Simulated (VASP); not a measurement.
Here is a VASP 6.6.1 calculation.

File INCAR:

```
PREC     = Accurate       # precision mode
ENCUT    = 520            # plane-wave cutoff, eV
EDIFF    = 1E-6           # SCF threshold, eV
ISMEAR   = -1             # smearing method
SIGMA    = 0.02           # smearing width, eV
LREAL    = False          # projectors in reciprocal space
LASPH    = True           # aspherical terms in the spheres
NELM     = 100            # most SCF steps
ALGO     = Normal         # electronic algorithm
ISIF     = 2              # what is computed and relaxed
LWAVE    = False          # write WAVECAR
LCHARG   = False          # write CHGCAR
GGA      = PE             # functional
NBANDS   = 12             # bands
```

Contents of KPOINTS:

```
Automatic mesh
0
Gamma
  8 8 8
```

POSCAR

```
KH
1.0
    3.4148773062      0.0000000000      0.0000000000
    0.0000000000      3.4148773062      0.0000000000
    0.0000000000      0.0000000000      3.3644111391
K H
1 1
Direct
    0.0000000000      0.0000000000      0.0000000000
    0.5000000000      0.5000000000      0.5000000000
```

Potentials or basis: VASP PAW PBE potentials, release 64 (K_sv, H).

Launch:

```bash
$ cat potpaw_PBE.64/K_sv/POTCAR potpaw_PBE.64/H/POTCAR > POTCAR
$ mpirun -np 1 vasp_std > vasp.out
```

**Question.** Predict the band gap on the k mesh.

**Answer.** 2.19 eV, indirect (least direct gap 3.63 eV).

**Question.** What does it give for the pressure?

**Answer.** 0.2 GPa.

Stress tensor (GPa, compression positive):
```
-0.11  0.00  0.00
 0.00 -0.11  0.00
 0.00  0.00  0.79
```

A k mesh can miss the band edges.

Timing: the PBE single point behind this (2 atoms in its input) took 16 s of wall time on one MPI rank of AMD EPYC 9R45 (Zen 5). The host was shared with other jobs.
